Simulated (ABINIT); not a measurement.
NbW, 2 atoms in the cell. The typed cell holds 2 atoms: a = 3.789 Å, b = 3.789 Å, c = 3.789 Å, α = 60.00°, β = 60.00°, γ = 60.00°. The cell was built by a generator and needn't be a form met in nature. The cell isn't the ideal one: atoms moved at random, drawn with an rms of 0.05 Å.

* Program: ABINIT 10.8.3 (patched build)
* Task: single point
* Functional: PBE
* Potentials or basis: JTH PAW PBE v2.0
* Cutoff: 435 eV
* k mesh: 9 × 9 × 9
* Occupations: fermi-dirac, width 0.05 eV
* Spin: no spin polarisation
* Fine-grid cutoff: 870.764 eV

Potentials or basis: JTH PAW PBE v2.0.

Command:

```console
$ abinit run.abi > log 2>&1
```

Hardware: 1 thread of Arm Neoverse V1 (shared host).

Problem. How long does it take, and how much memory?

Solution. Wall time 3.5 min on 1 thread of Arm Neoverse V1, on a shared host, peak memory 0.26 GiB. Counts: scf iterations 13, mpi ranks 1, k points 365, bands 18, plane waves 809.
